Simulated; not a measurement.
A free-standing sheet of 4 atoms a cell, a = 4.236 Å, b = 3.961 Å, 2.60 Å between its outer atoms.

Level of theory: DFT PBE+D3(BJ), scalar-relativistic, plane waves, PAW. Settings: cutoff 420 eV, Γ-centred mesh 6×8×1 on the computed 4-atom cell, Gaussian smearing of 0.02 eV; no spin polarisation. The sheet is isolated along c (Coulomb cut-off).

Path Γ–X–S–Y–Γ–S, 16 steps a segment, one row in 4; levels in eV from the Fermi level, bands counted among those of the PAW valence electrons:

```csv
k (1/Å),point,band 28,band 29,band 30,band 31,band 32,band 33
0.000,Γ,-2.41,-2.38,-1.30,1.06,2.31,3.01
0.185,,-2.33,-2.02,-1.40,1.09,2.49,2.58
0.371,,-2.21,-1.68,-1.21,1.25,1.59,2.22
0.556,,-2.21,-1.68,-0.50,0.68,1.63,1.66
0.742,X,-2.48,-0.95,-0.95,1.07,1.07,1.70
0.940,,-3.19,-1.04,-1.04,1.18,1.18,2.39
1.138,,-3.32,-2.02,-2.02,2.39,2.39,3.01
1.336,,-3.87,-2.39,-2.39,2.63,2.63,4.34
1.535,S,-4.26,-2.39,-2.39,2.67,2.67,4.54
1.720,,-4.00,-2.38,-2.38,2.61,2.61,4.16
1.905,,-3.46,-2.17,-2.17,2.26,2.26,2.84
2.091,,-3.11,-1.53,-1.53,1.05,1.05,2.39
2.276,Y,-2.66,-1.33,-1.33,0.92,0.92,1.31
2.475,,-2.38,-1.71,-1.01,0.68,1.29,1.51
2.673,,-2.42,-1.53,-1.45,1.22,1.55,2.08
2.871,,-2.52,-1.99,-1.34,1.08,2.67,2.74
3.069,Γ,-2.41,-2.38,-1.30,1.06,2.31,3.01
3.341,,-2.80,-1.47,-1.40,1.13,1.79,2.63
3.612,,-2.46,-1.93,-1.00,1.10,1.69,1.97
3.884,,-3.36,-2.64,-2.02,2.23,2.94,3.21
4.155,S,-4.26,-2.39,-2.39,2.67,2.67,4.54
```

The band gap on the sampled k points is 1.10 eV. The least direct gap is 1.12 eV, the ionisation potential from the Kohn-Sham band edge is 4.47 eV and the electron affinity from the Kohn-Sham band edge is 3.37 eV.

Q: It is made of Ge and Se. What are its formula and structure?

A: GeSe.

```xyz
4
Lattice="4.2359 0.0000 0.0000 0.0000 3.9614 0.0000 0.0000 0.0000 30.0000" Properties=species:S:1:pos:R:3 pbc="T T F"
Ge    0.2993    0.9904   16.2100
Ge    2.4173    2.9711   13.7900
Se    2.0728    2.9711   16.3013
Se   -0.0452    0.9904   13.6987
```

Other structures weren't ruled out.

Cost: 1 run of about 1.3 core-minutes, on AMD EPYC 9R45 (Zen 5) (shared hosts).